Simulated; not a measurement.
These are results of an electronic-structure code, DFT PBE, scalar-relativistic, plane waves, PAW, not measurements. All cells share a 420 eV cutoff and Γ-centred k meshes spaced at most about 0.3 Å⁻¹ (about 0.25 or finer for metals, 2π included). Cells run with spin keep no moment; the others have no spin polarisation.

All energies are static (0 K, no zero-point motion).

Problem. Order these relaxed structures of Ca2Zr2Sn3Te2 by energy, lowest first, with the energy over the lowest of them.
A. Space group P6mm (No. 183), hexagonal, a = 5.349 Å, c = 10.247 Å. Ca on its first site has 6 Te at 3.38 Å, 1 Ca at 3.63 Å, 1 Sn at 3.64 Å and 6 Sn at 3.98 Å; around Zr lie 1 Te at 3.03 Å, 3 Zr at 3.09 Å, 4 Sn at 3.18–3.35 Å and 3 Ca at 3.81 Å; around Sn on a site of symmetry 3m lie 3 Sn at 3.09 Å, 3 Ca at 3.29 Å, 1 Zr at 3.35 Å, 1 Te at 3.87 Å and 3 Ca at 3.98 Å; around Te lie 1 Zr at 3.03 Å, 3 Te at 3.09 Å, 3 Ca at 3.38 Å and 4 Sn at 3.84–3.87 Å; 2 more sites not described.
B. Space group R-3m (No. 166), trigonal, a = 6.327 Å, c = 24.155 Å. Ca on its first site is surrounded by 2 Te at 3.03 Å and 6 Sn at 3.16 Å; around Zr lie 1 Te at 2.83 Å, 3 Sn at 2.85 Å, 3 Te at 3.75 Å and 6 Ca at 4.09–4.26 Å; around Sn lie 2 Zr at 2.85 Å, 4 Sn at 3.16 Å and 2 Ca at 3.16 Å; around Te lie 1 Zr at 2.83 Å, 1 Ca at 3.03 Å, 3 Zr at 3.75 Å and 3 Ca at 3.79 Å; 1 more site not described.

Solution. B (0 meV/atom), A (108 meV/atom). Counting Ca, Sn or Zr atoms around Te (for each partner element, those within 1.25 times its shortest distance or 1.15 times the sum of covalent radii, where it is the nearest in units of that sum or under 1.3): B has Te 2; A has Te 4. Both come from invented guesses.

These runs have no spin–orbit coupling, which can matter for Te. Cells relaxed within their symmetry can be saddle points. Some candidate types were left out of the draw beforehand, so a known form may be missing.
